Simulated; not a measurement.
## Structures of CaTa3: which is lowest?

Plane-wave DFT with scalar-relativistic PAW potentials, cutoff 420 eV, Γ-centred meshes chosen by cell and gap, Gaussian smearing with energies taken to zero width. Every cell was relaxed (cell and atoms) in a run of its own, within the symmetry of its start. Functional: PBE.

Relaxed structures (starts from databases or built by putting these elements on another compound's sites):
A. Fm-3m, 4 atoms in the computed cell, a = 6.875 Å; sites (symmetry × multiplicity) Ca m-3m × 4, Ta -43m × 8 + m-3m × 4; start: built
B. Pm-3m, 4 atoms in the computed cell, a = 4.349 Å; sites (symmetry × multiplicity) Ca m-3m × 1, Ta 4/mm.m × 3; start: built

Q: Rank them by energy. Could pressure change the order?

A:
| structure | group | E − E(lowest) (meV/atom) | V (Å³/atom) | gap on mesh (eV) |
| --- | --- | --- | --- | --- |
| A | Fm-3m | 0.0 | 20.31 | 0.00 |
| B | Pm-3m | 110 | 20.56 | 0.00 |

A is lowest, 110 meV/atom under B. The lowest is also the densest of these, so pressure wouldn't bring one of the others in at first order. Other structures may lie lower than all of these, and vibrations aren't counted.

Spin-orbit coupling is left out, which matters for the bands of heavy elements.

Of two timed runs behind this (PBE cell relaxation; inputs of 4 atoms), the shorter needed 34 s of wall time and the longer 47 s, on one thread of Arm Neoverse V1. Launch command: `dft run input.yaml --threads 1 --pin off --max-ram 2560MiB --backend cpu --events-out ev --progress --plain --runs-dir out`. The hosts were shared, and the program was a development build.
